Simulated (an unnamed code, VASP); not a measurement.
# CdTe: VASP beside the unnamed code

INCAR

```
SYSTEM = CdTe
ALGO = Normal
EDIFF = 1E-6
ENCUT = 520
GGA_COMPAT = .False.
ISIF = 2
ISMEAR = 0
LASPH = .True.
LCHARG = .False.
LORBIT = 11
LORBMOM = .True.
LREAL = .False.
LSORBIT = .True.
LWAVE = .False.
MAGMOM = 0 0 0 0 0 0
NBANDS = 30
NELM = 150
PREC = Accurate
SIGMA = 0.01
```

File KPOINTS:

```
k-points
0
Gamma
  8 8 8
  0 0 0
```

File POSCAR:

```
CdTe
1.0
   -0.0162025000      3.2323987500      3.2323987500
    3.2323987500     -0.0162025000      3.2323987500
    3.2323987500      3.2323987500     -0.0162025000
Cd Te
1 1
Direct
    0.0000000000      0.0000000000      0.0000000000
    0.2500000000      0.2500000000      0.2500000000
```

Input for the unnamed code:

```yaml
crystal:
  lattice:
    - [-0.0162025, 3.23239875, 3.23239875]
    - [3.23239875, -0.0162025, 3.23239875]
    - [3.23239875, 3.23239875, -0.0162025]
  atoms:
    - { symbol: Cd, position: [0.0, 0.0, 0.0] }
    - { symbol: Te, position: [0.25, 0.25, 0.25] }
scf:
  occupations: { method: gaussian, width: 0.01 }
  n_extra_bands: 8
output:
  eigenvalues: true
  eigenstates:
    kpoints: [[0, 0, 0], [0.5, 0.5, 0.5], [0.5, 0.5, 0]]
    e_range: [-6, 6]
hamiltonian:
  xc: lda
  pseudopotentials: { kind: paw_fr }
kpoints:
  mp_grid: { grid: [8, 8, 8] }
magnetization:
  noncollinear: true
  spin_orbit: true
```

Alike in both runs: task single point; functional LDA; k mesh 8 × 8 × 8; occupations gaussian, width 0.01 eV; non-collinear spin, spin-orbit coupling.

|  | VASP | unnamed code |
| --- | --- | --- |
| version | VASP 6.6.1 | unnamed code |
| potentials or method | VASP PAW LDA potentials, release 64 (Cd, Te) | plane waves, PAW |
| plane-wave cutoff (eV) | 520 | 420 |
| valence electrons in the cell | 18 | 36 |

VASP gave:

| Property | Result |
| --- | --- |
| gap on the k mesh at the Fermi level (eV) | 0.27 |
| least direct gap on the mesh (eV) | 0.27 |
| net moment per atom (μB) | 0.00 |

Question: What did the unnamed code give for the same quantities?

Answer: gap on the k mesh at the Fermi level (eV): 0.23; least direct gap on the mesh (eV): 0.23; net moment per atom (μB): 0.00.

The two sets of potentials don't hold the same shells in valence.

Run times:

- unnamed code: 21 s of wall time on 4 threads of an Arm Neoverse N1, started by `dft run input.yaml --threads 4 --pin off --max-ram 6144MiB --backend cpu --events-out ev --progress --plain --runs-dir out`.

Each time is that of a single run on a host shared with other jobs, which can slow it. A run may also have computed things that aren't shown. The unnamed code was a development build. These times show the scale of the cost.
